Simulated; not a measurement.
# HfS2: a single-point run

Wanted: a converged single-point run for HfS2, and a check of what comes out. The structure is shown as the input types it.

Program: an electronic-structure code. Level of theory: density functional or hybrid calculation with the settings of its input, plane waves (as first typed). These are calculated values, not measurements.

## 1. Starting point

It takes space group P-3m1 (No. 164, trigonal). Conventional cell: a = 3.630 Å, b = 3.630 Å, c = 5.878 Å, α = 90.00°, β = 90.00°, γ = 120.00°. Around Hf (site symmetry -3m) lie 6 S at 2.54 Å. Around S (site symmetry 3m) lie 3 Hf at 2.54 Å.

As a file:

```cif
data_structure
_symmetry_space_group_name_H-M 'P-3m1'
_symmetry_Int_Tables_number 164
_cell_length_a 3.6303
_cell_length_b 3.6303
_cell_length_c 5.8784
_cell_angle_alpha 90.000
_cell_angle_beta 90.000
_cell_angle_gamma 120.000
_cell_volume 67.09
loop_
_atom_site_label
_atom_site_type_symbol
_atom_site_symmetry_multiplicity
_atom_site_Wyckoff_symbol
_atom_site_fract_x
_atom_site_fract_y
_atom_site_fract_z
_atom_site_occupancy
Hf1 Hf 1 a 0.00000 0.00000 0.00000 1
S1 S 2 d 0.33333 0.66667 0.24463 1
```

## 2. The calculation

input.yaml

```yaml
crystal:
  lattice:
    - [3.6302959531, 0.0, 0.0]
    - [-1.8151479765, 3.1439285187, 0.0]
    - [0.0, 0.0, 5.878358189]
  atoms:
    - { symbol: Hf, position: [0.0, 0.0, 0.0] }
    - { symbol: S, position: [0.3333333333, 0.6666666667, 0.2446279697] }
    - { symbol: S, position: [0.6666666667, 0.3333333333, 0.7553720303] }
kpoints:
  mp_grid: { grid: [6, 6, 4] }
hamiltonian:
  xc: r2scan
scf:
  occupations: { method: fixed }
  n_extra_bands: 4
  max_iter: 58
output:
  forces: true
  stress: true
  eigenvalues: true
basis:
  ecutwfc: 120
```

Run with:

```sh
$ dft run input.yaml --threads 4 --pin off --max-ram 3686MiB --backend cpu --events-out ev --progress --plain --runs-dir out
```

Q: Will this input give a usable result? If not, why, and what should change?

The run converged and reported no error, with warnings (cutoff below recommended). It gives a pressure of -22 GPa, which is large.

In the input, basis.ecutwfc is 120. The basis cutoff is far too low: the plane waves can't represent the orbitals near the cores. The potentials' recommended cutoff is 500 eV.

Run again and compare: delete basis.ecutwfc (the default then holds).

Of two timed runs behind this (inputs of 3 atoms), the shorter took 0.59 s of wall time and the longer 1.7 s, on 4 threads of Arm Neoverse V2. Of these: r2SCAN single point, 1.7 s. The hosts were shared with other jobs. The program was a development build.
